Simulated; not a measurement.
## Equation of state of ytterbium, fcc

These are results of DFT, RPBE, plane waves (420 eV) with PAW, scalar-relativistic, not measurements. (PAW data from PBE, frozen cores regenerated.)

The cell is scaled uniformly from the relaxed one, with fractional coordinates and shape fixed. Energies are extrapolated to zero smearing, pressures are those at the given smearing. Magnetic state: non-magnetic.

```
V (Å³/atom)  E − E₀ (meV/atom)  P (GPa)
     34.034               33.2     2.63
     35.581               13.1     1.59
     37.128                2.6     0.71
     38.674                0.0    -0.01
     40.221                3.8    -0.61
     41.768               12.9    -1.10
     43.315               26.1    -1.51
```

**Question.** Fit a third-order Birch-Murnaghan equation.

**Answer.** V₀ = 38.48 Å³/atom, B₀ = 16.8 GPa, B₀′ = 4.0.

Time and hardware: 7 timed runs behind this (RPBE equation of state) took 5.6 to 6.7 s of wall time each (median 6.4 s), on 4 threads (processor not recorded). The program was a development build.
